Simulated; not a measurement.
A relaxation computed with an electronic-structure code, from input to last step.

```yaml
crystal:
  lattice:
    - [-3.8651116054, -2.4433658321, 2.774594545]
    - [-3.7730674622, 2.4900570492, -2.6358591847]
    - [2.0486147, -4.4813767245, -4.8621608966]
  atoms:
    - { symbol: Ti, position: [0.0831340833, 0.6885790289, 0.645806349] }
    - { symbol: Ti, position: [0.7348257316, 0.1555890321, 0.6442398519] }
    - { symbol: Ti, position: [0.2432704943, 0.1973698148, 0.6628831189] }
    - { symbol: Ti, position: [0.4100607922, 0.7636523966, 0.3377263455] }
    - { symbol: Ti, position: [0.9199653305, 0.4949545168, 0.0338527408] }
    - { symbol: Ti, position: [0.5641490624, 0.0090477487, 0.0220791223] }
    - { symbol: Rh, position: [0.5888084855, 0.6596731756, 0.693157007] }
    - { symbol: Rh, position: [0.9253133422, 0.9022923252, 0.3260429213] }
    - { symbol: Rh, position: [0.7930940991, 0.4008223679, 0.3502910748] }
    - { symbol: Rh, position: [0.3123453577, 0.2560027581, 0.3242074767] }
    - { symbol: Rh, position: [0.3948655005, 0.5004741833, 0.9966685176] }
    - { symbol: Rh, position: [0.0345635558, 0.972420899, 0.9640441529] }
  symmetry: { detect: false }
basis:
  ecutwfc: 420
kpoints:
  mp_grid: { grid: [4, 4, 3] }
hamiltonian:
  xc: pbe
scf:
  occupations: { method: gaussian, width: 0.1 }
  lower_state_search: "off"
output:
  forces: true
  stress: true
  eigenvalues: true
relax:
  adjacent_minimum: "off"
  f_tol: 0.04
  max_steps: 25
  cell: { stress_tol: 0.3 }
```

```bash
dft run input.yaml --threads 4 --pin off --max-ram 9216MiB --backend cpu --events-out ev --progress --plain --runs-dir out
```

All numbers below come from DFT PBE, scalar-relativistic, plane waves, PAW.

Of 4 frames 4 are shown, positions in Å and forces in eV/Å; the SCF threshold varies from step to step. Steps run on the plane waves of an earlier cell, with a Pulay correction in the pressure. The basis is chosen afresh for the last frame, the zero of the energies, and can be on the way; energy and pressure step there, also at an unchanged geometry.

```xyz
12
Lattice="-3.8651 -2.4434 2.7746 -3.7731 2.4901 -2.6359 2.0486 -4.4814 -4.8622" Properties=species:S:1:pos:R:3:forces:R:3 pbc="T T T" step=1 free_energy_over_end_meV_per_atom=0.90 pressure_GPa=-0.08
Ti   -1.5964   -1.3826   -4.7243    0.0080   -0.0350   -0.0370
Ti   -2.1074   -4.2951   -1.5037   -0.0190    0.0630   -0.0070
Ti   -0.3270   -3.0736   -3.0683    0.1530   -0.0140    0.1050
Ti   -3.7744   -0.6139   -2.5172    0.0200    0.0430   -0.0090
Ti   -5.3539   -1.1671    1.0833   -0.0260   -0.0150   -0.0630
Ti   -2.1694   -1.4548    1.4341    0.0450   -0.0470   -0.0610
Rh   -3.3448   -2.9023   -3.4753   -0.0530   -0.0600    0.0440
Rh   -6.3129   -1.4752   -1.3962   -0.0350   -0.0160    0.0120
Rh   -3.8601   -2.5095   -0.5592   -0.0180   -0.0340   -0.0330
Rh   -1.5090   -1.5786   -1.3845   -0.0010    0.0470   -0.0060
Rh   -1.3727   -4.1850   -5.0696   -0.0860    0.0220    0.0350
Rh   -1.8276   -1.9833   -7.1546    0.0120    0.0480    0.0200
12
Lattice="-3.8565 -2.4472 2.7651 -3.7724 2.4930 -2.6385 2.0381 -4.4841 -4.8499" Properties=species:S:1:pos:R:3:forces:R:3 pbc="T T T" step=2 free_energy_over_end_meV_per_atom=0.27 pressure_GPa=0.19
Ti   -1.6012   -1.3954   -4.7145    0.0520   -0.0520   -0.0230
Ti   -2.1062   -4.2865   -1.5074   -0.0230    0.0050   -0.0510
Ti   -0.3073   -3.0814   -3.0502    0.0520    0.0180    0.0020
Ti   -3.7729   -0.6078   -2.5160    0.0460   -0.0420   -0.0100
Ti   -5.3594   -1.1726    1.0662    0.0440    0.0120    0.0050
Ti   -2.1540   -1.4665    1.4151   -0.0550    0.0460   -0.0350
Rh   -3.3612   -2.9096   -3.4683    0.0000    0.0160    0.0370
Rh   -6.3088   -1.4819   -1.4068   -0.0350    0.0350    0.0400
Rh   -3.8596   -2.5156   -0.5690   -0.0020    0.0010    0.0000
Rh   -1.5064   -1.5710   -1.3864   -0.0340    0.0270    0.0140
Rh   -1.3898   -4.1852   -5.0482   -0.0320   -0.0260    0.0160
Rh   -1.8359   -1.9688   -7.1493   -0.0130   -0.0400    0.0060
12
Lattice="-3.8604 -2.4494 2.7582 -3.7780 2.4930 -2.6362 2.0364 -4.4904 -4.8451" Properties=species:S:1:pos:R:3:forces:R:3 pbc="T T T" step=3 free_energy_over_end_meV_per_atom=0.00 pressure_GPa=-0.04
Ti   -1.5997   -1.4065   -4.7103    0.0290   -0.0240   -0.0230
Ti   -2.1106   -4.2880   -1.5180   -0.0010    0.0040   -0.0120
Ti   -0.2957   -3.0854   -3.0436    0.0150    0.0180   -0.0230
Ti   -3.7758   -0.6124   -2.5150    0.0230   -0.0220    0.0000
Ti   -5.3659   -1.1756    1.0615    0.0060    0.0010   -0.0010
Ti   -2.1646   -1.4656    1.4040   -0.0160    0.0220   -0.0180
Rh   -3.3723   -2.9151   -3.4653    0.0000    0.0170   -0.0030
Rh   -6.3204   -1.4852   -1.4068    0.0020    0.0150    0.0330
Rh   -3.8668   -2.5211   -0.5738   -0.0110    0.0090    0.0050
Rh   -1.5111   -1.5705   -1.3854   -0.0210    0.0100    0.0040
Rh   -1.4029   -4.1919   -5.0394   -0.0290   -0.0230    0.0380
Rh   -1.8444   -1.9767   -7.1423    0.0050   -0.0260    0.0010
12
Lattice="-3.8604 -2.4494 2.7582 -3.7780 2.4930 -2.6362 2.0364 -4.4904 -4.8451" Properties=species:S:1:pos:R:3:forces:R:3 pbc="T T T" step=4 free_energy_over_end_meV_per_atom=0.00 pressure_GPa=-0.04
Ti   -1.5997   -1.4065   -4.7103    0.0290   -0.0240   -0.0230
Ti   -2.1106   -4.2880   -1.5180   -0.0010    0.0040   -0.0120
Ti   -0.2957   -3.0854   -3.0436    0.0150    0.0180   -0.0230
Ti   -3.7758   -0.6124   -2.5150    0.0230   -0.0220    0.0000
Ti   -5.3659   -1.1756    1.0615    0.0060    0.0010   -0.0010
Ti   -2.1646   -1.4656    1.4040   -0.0160    0.0220   -0.0180
Rh   -3.3723   -2.9151   -3.4653    0.0000    0.0170   -0.0030
Rh   -6.3204   -1.4852   -1.4068    0.0020    0.0150    0.0330
Rh   -3.8668   -2.5211   -0.5738   -0.0110    0.0090    0.0050
Rh   -1.5111   -1.5705   -1.3854   -0.0210    0.0100    0.0040
Rh   -1.4029   -4.1919   -5.0394   -0.0290   -0.0230    0.0380
Rh   -1.8444   -1.9767   -7.1423    0.0050   -0.0260    0.0010
```

It took 67 s on 4 threads of Intel(R) Xeon(R) Processor @ 2.70GHz, on a shared host, peak memory 0.96 GiB.

The k mesh is coarse.